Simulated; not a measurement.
# Al started on a Li site in rocksalt LiCl, 64 atoms, charge 0

These are results of an electronic-structure code, DFT, PBEsol, PAW, plane waves, not measurements.

Command:

```sh
dft run in.yaml --threads 7 --pin off --max-ram 13300MiB --runs-dir r --events-out ev --progress --plain
```

The input less its lattice and atoms:

```yaml
crystal:
  symmetry: { detect: false }
kpoints:
  mp_grid: { grid: [1, 1, 1], shift: [0.25, 0.25, 0.25] }
hamiltonian:
  xc: pbesol
scf:
  occupations: { method: fermi_dirac, width: 0.01 }
relax:
  f_tol: 0.03
  max_steps: 80
  escape_saddle: false
  adjacent_minimum: "off"
output:
  forces: true
  eigenvalues: true
  populations: true
```

Start:

```
Cl Li Al
1.0
    10.13271    0.00000    0.00000
     0.00000   10.13271    0.00000
     0.00000    0.00000   10.13271
Cl Li Al
32 31 1
Direct
  0.25003 0.99935 0.00405
  0.24965 0.99885 0.49959
  0.24964 0.50162 0.00030
  0.24829 0.49892 0.49922
  0.75160 0.99984 0.99908
  0.74665 0.00010 0.50106
  0.74778 0.49927 0.00132
  0.75027 0.50255 0.49772
  0.00044 0.25324 0.00296
  0.00345 0.25077 0.50150
  0.00295 0.74761 0.99875
  0.00310 0.74921 0.49919
  0.50216 0.25210 0.99976
  0.50056 0.24813 0.49631
  0.49590 0.75156 0.00037
  0.49859 0.75200 0.50039
  0.99841 0.99885 0.25152
  0.99998 0.00074 0.74773
  0.99963 0.49683 0.24996
  0.00013 0.50069 0.75064
  0.49857 0.00135 0.24774
  0.50188 0.00100 0.75128
  0.50087 0.50341 0.24965
  0.50106 0.50241 0.74999
  0.24967 0.25242 0.24672
  0.25144 0.25276 0.74622
  0.24902 0.75175 0.25048
  0.25071 0.75206 0.75119
  0.75365 0.24969 0.25019
  0.74969 0.24893 0.75073
  0.75218 0.74895 0.25023
  0.75127 0.75093 0.74824
  0.00274 0.00024 0.99990
  0.00304 0.99622 0.50523
  0.00012 0.49894 0.00117
  0.00265 0.49929 0.50251
  0.50053 0.00340 0.99998
  0.49911 0.99786 0.49994
  0.50056 0.50034 0.00381
  0.24900 0.25339 0.00033
  0.25244 0.25020 0.50067
  0.24851 0.74877 0.99783
  0.24802 0.74980 0.49991
  0.74858 0.25173 0.99973
  0.75021 0.25242 0.50262
  0.75054 0.74862 0.00042
  0.75317 0.75011 0.49929
  0.24733 0.00012 0.25123
  0.24812 0.99773 0.75038
  0.25168 0.49904 0.24972
  0.24705 0.49917 0.75067
  0.74737 0.00006 0.25039
  0.75219 0.99971 0.74857
  0.75101 0.50149 0.24970
  0.74963 0.50152 0.74917
  0.00026 0.25094 0.24876
  0.00251 0.25367 0.74806
  0.00057 0.75040 0.25198
  0.00220 0.74987 0.75123
  0.50072 0.25141 0.24999
  0.49887 0.24756 0.74833
  0.49993 0.75082 0.25231
  0.50226 0.74884 0.74899
  0.49966 0.50107 0.50251
```

Steps:

```json
{"step": "start", "energy less the first (eV)": "0.000", "largest force component (eV/Å)": "1.278"}
{"step": "1", "energy less the first (eV)": "-0.703", "largest force component (eV/Å)": "0.260"}
{"step": "2", "energy less the first (eV)": "-0.773", "largest force component (eV/Å)": "0.079"}
{"step": "3", "energy less the first (eV)": "-0.778", "largest force component (eV/Å)": "0.002"}
```

A structure on the way, about -0.70 eV from the start:

```xyz
64
Lattice="10.1327 0.0000 0.0000 0.0000 10.1327 0.0000 0.0000 0.0000 10.1327" Properties=species:S:1:pos:R:3 pbc="T T T"
Cl    2.5111    0.0141   10.1158
Cl    2.5467    0.0193    5.0476
Cl    2.5478    5.0688    0.0018
Cl    2.3662    5.0862    5.0764
Cl    7.6074    0.0057   10.1291
Cl    7.6160   10.1148    5.0687
Cl    7.6149    5.0851   10.1298
Cl    7.7647    5.0617    5.0597
Cl    0.0052    2.5477   10.1097
Cl   10.1292    2.5384    5.0604
Cl    0.0183    7.5964   10.1306
Cl    0.0044    7.6124    5.0757
Cl    5.0696    2.5284    0.0192
Cl    5.0615    2.3530    5.0694
Cl    5.0715    7.6011   10.1231
Cl    5.0477    7.7607    5.0589
Cl    0.0177    0.0228    2.5387
Cl    0.0014    0.0001    7.5899
Cl    0.0045    5.0898    2.5229
Cl   10.1259    5.0620    7.6025
Cl    5.0930   10.1265    2.5213
Cl    5.0567    0.0024    7.6205
Cl    5.0773    5.0787    2.3711
Cl    5.0702    5.0760    7.7587
Cl    2.5327    2.5399    2.5552
Cl    2.5458    2.5343    7.6233
Cl    2.5299    7.5899    2.5364
Cl    2.5242    7.5960    7.5892
Cl    7.5994    2.5482    2.5292
Cl    7.5983    2.5472    7.5816
Cl    7.6090    7.6110    2.5395
Cl    7.5958    7.6005    7.5970
Li    0.0068    0.0065    0.0059
Li    0.0406   10.1223    5.1003
Li    0.0208    5.0614    0.0099
Li   10.1309    5.0635    5.0749
Li    5.0613    0.0055    0.0065
Li    5.0883   10.1261    5.0729
Li    5.0930    5.0607    0.0009
Li    2.5227    2.5568    0.0479
Li    2.5194    2.5419    5.1098
Li    2.5406    7.5922   10.1111
Li    2.4963    7.6335    5.0516
Li    7.5831    2.5579   10.1200
Li    7.6047    2.5141    5.0685
Li    7.6100    7.6074    0.0103
Li    7.6281    7.5995    5.0674
Li    2.5402   10.1180    2.5139
Li    2.5185   10.0974    7.5808
Li    2.5327    5.0496    2.5259
Li    2.4959    5.0448    7.6272
Li    7.6107    0.0208    2.5361
Li    7.6016    0.0051    7.5887
Li    7.6297    5.0911    2.5170
Li    7.6043    5.0815    7.6112
Li   10.1199    2.5755    2.5001
Li    0.0138    2.5534    7.5583
Li    0.0078    7.6355    2.5559
Li    0.0032    7.5911    7.6213
Li    5.0643    2.5105    2.5468
Li    5.0606    2.4901    7.6256
Li    5.0619    7.6064    2.5198
Li    5.0714    7.6010    7.6056
Al    5.0691    5.0703    5.0971
```

End:

```
Cl Li Al
1.0
    10.13271    0.00000    0.00000
     0.00000   10.13271    0.00000
     0.00000    0.00000   10.13271
Cl Li Al
32 31 1
Direct
  0.24934 0.00044 0.00017
  0.24700 0.00048 0.50015
  0.24697 0.50040 0.00026
  0.23029 0.50072 0.50036
  0.75130 0.00034 0.00007
  0.75365 0.00018 0.50009
  0.75365 0.50034 0.00005
  0.77026 0.50007 0.49983
  0.00034 0.24938 0.00017
  0.00042 0.24704 0.50014
  0.00024 0.75140 0.00007
  0.00014 0.75371 0.50012
  0.50034 0.24706 0.00028
  0.50063 0.23023 0.50037
  0.50029 0.75370 0.00005
  0.49996 0.77025 0.49983
  0.00036 0.00046 0.24913
  0.00023 0.00035 0.75112
  0.00041 0.50041 0.24683
  0.00016 0.50033 0.75345
  0.50036 0.00042 0.24681
  0.50031 0.00019 0.75346
  0.50056 0.50067 0.23025
  0.50004 0.50013 0.77025
  0.25116 0.25122 0.25101
  0.25096 0.25102 0.74953
  0.25090 0.74985 0.25072
  0.25085 0.74975 0.74952
  0.74972 0.25102 0.25076
  0.74962 0.25094 0.74949
  0.74967 0.74974 0.25069
  0.74943 0.74951 0.74927
  0.00033 0.00040 0.00016
  0.00039 0.00035 0.50015
  0.00035 0.50038 0.00021
  0.00028 0.50024 0.50013
  0.50030 0.00032 0.00018
  0.50058 0.00024 0.50019
  0.50055 0.50023 0.00025
  0.25006 0.25014 0.00025
  0.24667 0.24666 0.50024
  0.25002 0.75067 0.00014
  0.24634 0.75424 0.50009
  0.75065 0.25000 0.00010
  0.75418 0.24640 0.50013
  0.75053 0.75069 0.00009
  0.75401 0.75397 0.49998
  0.25011 0.00045 0.24990
  0.24995 0.00030 0.75046
  0.24669 0.50054 0.24651
  0.24639 0.50040 0.75407
  0.75066 0.00040 0.24976
  0.75060 0.00027 0.75042
  0.75416 0.50040 0.24630
  0.75391 0.50026 0.75380
  0.00036 0.25016 0.24987
  0.00031 0.25001 0.75050
  0.00031 0.75074 0.24979
  0.00019 0.75060 0.75043
  0.50041 0.24665 0.24660
  0.50024 0.24637 0.75403
  0.50027 0.75417 0.24625
  0.50016 0.75395 0.75384
  0.50028 0.50028 0.50029
```

The calculation finished and met its thresholds.

Time: 24 s of wall time on 7 threads of a Neoverse-V2 processor, on a host shared with other runs; peak host memory 1.7 GiB.

(1) How much energy did the relaxation gain, and which atom moved most?

The one k point has no symmetry partners, which can distort the end along one axis.

Results:

(1) 0.78 eV in 3 steps, from a start with small random displacements; atom 24 (Cl) moved 0.21 Å, the median atom 0.04 Å (drift of the whole cell removed).
